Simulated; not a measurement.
Method: DFT PBE, scalar-relativistic, plane waves, PAW. All cells share a 420 eV cutoff and Γ-centred k meshes spaced at most about 0.3 Å⁻¹ (about 0.25 or finer for metals, 2π included). No spin polarisation.

These are static total energies at zero pressure.

Question: Order these relaxed structures of Ta₂Nb₃B by energy, lowest first, with the energy over the lowest of them.
1.

```cif
data_structure
_symmetry_space_group_name_H-M 'R-3m:H'
_symmetry_Int_Tables_number 166
_cell_length_a 3.1907
_cell_length_b 3.1907
_cell_length_c 34.4271
_cell_angle_alpha 90.000
_cell_angle_beta 90.000
_cell_angle_gamma 120.000
_cell_volume 303.52
loop_
_atom_site_label
_atom_site_type_symbol
_atom_site_symmetry_multiplicity
_atom_site_Wyckoff_symbol
_atom_site_fract_x
_atom_site_fract_y
_atom_site_fract_z
_atom_site_occupancy
Ta1 Ta 6 c 0.66667 0.33333 0.22797 1
Nb1 Nb 3 b 0.33333 0.66667 0.16667 1
Nb2 Nb 6 c 0.00000 0.00000 0.29627 1
B1 B 3 a 0.00000 0.00000 0.00000 1
```

2.

```cif
data_structure
_symmetry_space_group_name_H-M 'I4/mmm'
_symmetry_Int_Tables_number 139
_cell_length_a 3.2730
_cell_length_b 3.2730
_cell_length_c 18.7421
_cell_angle_alpha 90.000
_cell_angle_beta 90.000
_cell_angle_gamma 90.000
_cell_volume 200.78
loop_
_atom_site_label
_atom_site_type_symbol
_atom_site_symmetry_multiplicity
_atom_site_Wyckoff_symbol
_atom_site_fract_x
_atom_site_fract_y
_atom_site_fract_z
_atom_site_occupancy
Ta1 Ta 4 e 0.50000 0.50000 0.29351 1
Nb1 Nb 4 e 0.50000 0.50000 0.11781 1
Nb2 Nb 2 a 0.00000 0.00000 0.00000 1
B1 B 2 b 0.50000 0.50000 0.00000 1
```

3.

```cif
data_structure
_symmetry_space_group_name_H-M 'P4mm'
_symmetry_Int_Tables_number 99
_cell_length_a 3.2428
_cell_length_b 3.2428
_cell_length_c 9.1844
_cell_angle_alpha 90.000
_cell_angle_beta 90.000
_cell_angle_gamma 90.000
_cell_volume 96.58
loop_
_atom_site_label
_atom_site_type_symbol
_atom_site_symmetry_multiplicity
_atom_site_Wyckoff_symbol
_atom_site_fract_x
_atom_site_fract_y
_atom_site_fract_z
_atom_site_occupancy
Ta1 Ta 1 a 0.00000 0.00000 0.03127 1
Ta2 Ta 1 b 0.50000 0.50000 0.48512 1
Nb1 Nb 1 a 0.00000 0.00000 0.66834 1
Nb2 Nb 1 a 0.00000 0.00000 0.30359 1
Nb3 Nb 1 b 0.50000 0.50000 0.85121 1
B1 B 1 b 0.50000 0.50000 0.16047 1
```

Answer: 2 (0 meV/atom), 3 (81 meV/atom), 1 (106 meV/atom). Forms: cell 2 I4/mmm; cell 3 P4mm; cell 1 R-3m. Counting Nb or Ta atoms around B (for each partner element, those within 1.25 times its shortest distance or 1.15 times the sum of covalent radii, where it is the nearest in units of that sum or under 1.3): cell 2 has B 6; cell 3 has B 10; cell 1 has B 6. All come from invented guesses.

The k mesh leaves some 4 meV/atom of noise in the energy of each metallic cell. These runs have no spin–orbit coupling, which can matter for Ta. Cells relaxed within their symmetry can be saddle points. Some candidate types were left out of the draw beforehand, so a known form may be missing.
